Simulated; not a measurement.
All numbers below come from DFT PBE, scalar-relativistic, plane waves, PAW. All cells share a 420 eV cutoff and Γ-centred k meshes spaced at most about 0.3 Å⁻¹ (about 0.25 or finer for metals, 2π included). No spin polarisation in the final relaxations.

All energies are static (0 K, no zero-point motion).

Compare these two cells of LiAlH₄, each relaxed at this level.

1.

```
Li Al H
1.0
     2.74591    0.00000    0.00000
     0.00000    2.63828    4.10593
     0.00000   -2.63828    4.10593
Li Al H
1 1 4
Direct
  0.50000 0.28735 0.28735
  0.00000 0.94800 0.94800
  0.50000 0.63849 0.49381
  0.00000 0.06426 0.56822
  0.50000 0.49381 0.63849
  0.00000 0.56822 0.06426
```

2.

```
Li Al H
1.0
     4.44198    0.00000    0.00000
    -2.22099    3.84687    0.00000
     0.00000    0.00000    2.49707
Li Al H
1 1 4
Direct
  0.33333 0.66667 0.00000
  0.00000 0.00000 0.00000
  0.66667 0.33333 0.00000
  0.96801 0.48400 0.50000
  0.51600 0.48400 0.50000
  0.51600 0.03199 0.50000
```

**Question.** Which would you expect to be lower, and how large is the difference?

**Answer.** Cell 1 is lower, by 0.66 eV/atom. Cell 1 has space group Amm2 (No. 38), 9.9 Å³/atom and a gap of 0.53 eV on its mesh; cell 2 has space group P-6m2 (No. 187), 7.1 Å³/atom and no gap. Counting H atoms around Al and Li (those within 1.25 times the shortest such distance or 1.15 times the sum of covalent radii; a plus sign parts nearer from farther groups; the shortest distance is added where it is long for a bond), cell 1 has Li 4+2, Al 2 and cell 2 has Li 6, Al 15 from 2.6 Å. Cell 1 holds H–H pairs as short as in free H₂ molecules (shortest 0.76 Å); in cell 2 the shortest H–H distance is 1.70 Å. The lower one is the more open, so pressure narrows the difference. In cell 1, Li is surrounded by 4 H at 1.93 Å and 2 H at 2.32 Å; Al has 2 H at 1.70 Å; H on its first site has 1 H at 0.76 Å; 1 more site not described. In cell 2, around Li lie 6 H at 1.88 Å, 2 Li at 2.50 Å, 3 Al at 2.56 Å and 3 H at 2.56 Å; Al is surrounded by 2 Al at 2.50 Å, 15 H at 2.55–2.56 Å and 3 Li at 2.56 Å; H on a site of symmetry -6m2 is surrounded by 6 H at 1.70 Å, 2 H at 2.50 Å, 3 Al at 2.56 Å and 3 Li at 2.56 Å; 1 more site not described. Both come from invented guesses. The part of the Crystallography Open Database at hand lists LiAlH4 in space group No. 14, which no cell shown has.

Kohn–Sham gaps at this level usually fall short of measured ones. With hydrogen, zero-point motion can shift such differences by 10 meV/atom or more. Cells relaxed within their symmetry can be saddle points. The Amm2 cell of LiAlH4 came from shaking the P-6m2 one.

Of two of the runs behind this (PBE cell relaxation; inputs of 6 atoms), the shorter took 21 s of wall time and the longer 23 s, on one thread of Intel Xeon 6975P-C (Granite Rapids). Launch command: `dft run input.yaml --threads 1 --pin off --max-ram 2048MiB --backend cpu --events-out ev --progress --plain --runs-dir out`. The hosts were shared, so the times are rough. The program was a development build.
